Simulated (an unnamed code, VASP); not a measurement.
# SnGe2 in VASP and in the unnamed code

```
Sn Ge
1.0
     0.00000    3.30766    3.30766
     3.30766    0.00000    3.30766
     3.30766    3.30766    0.00000
Sn Ge
1 2
Direct
  0.00000 0.00000 0.00000
  0.75000 0.75000 0.75000
  0.25000 0.25000 0.25000
```

The cell comes from a database or a generator and needn't be the stable form of this composition.

Alike in both runs: functional LDA; k mesh 6 × 6 × 6; occupations gaussian, width 0.1 eV; no spin polarisation.

The unnamed code relaxed the structure, and its values are those at the end. VASP's run is a single point on that final structure, the one shown.

```csv
,VASP,unnamed code
version,VASP 6.6.1,unnamed code
potentials or method,"VASP PAW LDA potentials, release 64 (Sn_d, Ge_d)","scalar-relativistic, plane waves, PAW"
plane-wave cutoff (eV),520,420
valence electrons in the cell,42,42
```

```csv
,VASP,unnamed code,unnamed code less VASP
gap on the k mesh at the Fermi level (eV),none,none,-
pressure (GPa),0.3,0.2,-0.07
```

A gap of «none» marks a metal or a gap that the smearing closes.
